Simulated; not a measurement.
The calculation used DFT PBE, scalar-relativistic, plane waves, PAW. Settings: cutoff 420 eV, Γ-centred meshes spaced at most about 0.3 Å⁻¹ (2π included), Gaussian smearing. No spin polarisation.

Temperature and zero-point effects are left out.

Compare these two cells of SiGe2, each relaxed at this level.

A.

```yaml
crystal:
  lattice:
    - [-1.99750, 1.99750, 8.47533]
    - [1.99750, -1.99750, 8.47533]
    - [1.99750, 1.99750, -8.47533]
  atoms:
    - { symbol: Si, position: [0.75000, 0.25000, 0.50000] }
    - { symbol: Si, position: [0.00000, 0.00000, 0.00000] }
    - { symbol: Ge, position: [0.33175, 0.33175, 0.00000] }
    - { symbol: Ge, position: [0.66825, 0.66825, 0.00000] }
    - { symbol: Ge, position: [0.41825, 0.91825, 0.50000] }
    - { symbol: Ge, position: [0.08175, 0.58175, 0.50000] }
```

B.

```yaml
crystal:
  lattice:
    - [3.99785, 0.00000, 0.00000]
    - [-1.99893, 3.46224, 0.00000]
    - [0.00000, 0.00000, 9.78686]
  atoms:
    - { symbol: Si, position: [0.00000, 0.00000, 0.12073] }
    - { symbol: Si, position: [0.00000, 0.00000, 0.87927] }
    - { symbol: Ge, position: [0.66667, 0.33333, 0.20187] }
    - { symbol: Ge, position: [0.66667, 0.33333, 0.45633] }
    - { symbol: Ge, position: [0.33333, 0.66667, 0.79813] }
    - { symbol: Ge, position: [0.33333, 0.66667, 0.54367] }
```

Question: Which arrangement of the elements on these sites is preferred, and by what margin?

Answer: They are level within the accuracy (3 meV/atom apart, with B the lower in these runs). The two share one framework of sites and differ in which element sits where. A has Si and Ge ordered on diamond sites, space group I4_1/amd (No. 141), 22.5 Å³/atom and a gap of 0.51 eV on its mesh; B has Si and Ge ordered on diamond sites, space group P-3m1 (No. 164), 22.6 Å³/atom and a gap of 0.44 eV. Counting Ge atoms around Si (those within 1.25 times the shortest such distance or 1.15 times the sum of covalent radii, 1.27 where that leaves under three), A has Si 4 and B has Si 3. In A, around Si lie 4 Ge at 2.43 Å; around Ge lie 2 Si at 2.43 Å and 2 Ge at 2.48 Å. In B, around Si lie 1 Si at 2.36 Å and 3 Ge at 2.44 Å; Ge on its first site is surrounded by 3 Si at 2.44 Å and 1 Ge at 2.49 Å; Ge on its second site is surrounded by 4 Ge at 2.46–2.49 Å. Both come from invented guesses.

Kohn–Sham gaps at this level usually fall short of measured ones. Cells relaxed within their symmetry can be saddle points.
